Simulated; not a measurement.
Theory: DFT PBE, scalar-relativistic, plane waves, PAW. All cells share a 420 eV cutoff and Γ-centred k meshes spaced at most about 0.3 Å⁻¹ (about 0.25 or finer for metals, 2π included). No spin polarisation.

All energies are static (0 K, no zero-point motion).

Question: Order these relaxed structures of BeCd3S2 by energy, lowest first, with the energy over the lowest of them.
A.

```
CELL_PARAMETERS angstrom
3.74679 0.00000 0.00000
0.00000 3.74679 0.00000
0.00000 0.00000 9.02028
ATOMIC_POSITIONS crystal
Be 0.50000 0.50000 0.00000
Cd 0.50000 0.00000 0.35971
Cd 0.00000 0.50000 0.64029
Cd 0.00000 0.00000 0.00000
S 0.50000 0.00000 0.66874
S 0.00000 0.50000 0.33126
```

B.

```
CELL_PARAMETERS angstrom
6.82065 0.00000 0.00000
-3.41033 5.90686 0.00000
0.00000 0.00000 3.75731
ATOMIC_POSITIONS crystal
Be 0.00000 0.00000 0.00000
Cd 0.00000 0.50000 0.50000
Cd 0.50000 0.50000 0.50000
Cd 0.50000 0.00000 0.50000
S 0.66667 0.33333 0.00000
S 0.33333 0.66667 0.00000
```

Answer: A (0 meV/atom), B (368 meV/atom). Forms: A P-4m2; B P6/mmm. Counting S atoms around Be and Cd (those within 1.25 times the shortest such distance or 1.15 times the sum of covalent radii, 1.27 where that leaves under three; the shortest distance is added where it exceeds 1.18 times the sum of covalent radii; a slash parts the counts of unlike sites): A has Be 4 from 3.5 Å, Cd 4 from 3.5 Å/5; B has Be 6 from 3.9 Å, Cd 4. Both come from invented guesses. The lowest form computed isn't among them: it has space group P-4m2 (No. 115), 26.6 Å³/atom and lies 134 meV/atom below the best shown. Even the lowest of the cells shown lies +0.05 eV/atom against the elements.

Cells relaxed within their symmetry can be saddle points. Some candidate types were left out of the draw beforehand, so a known form may be missing.
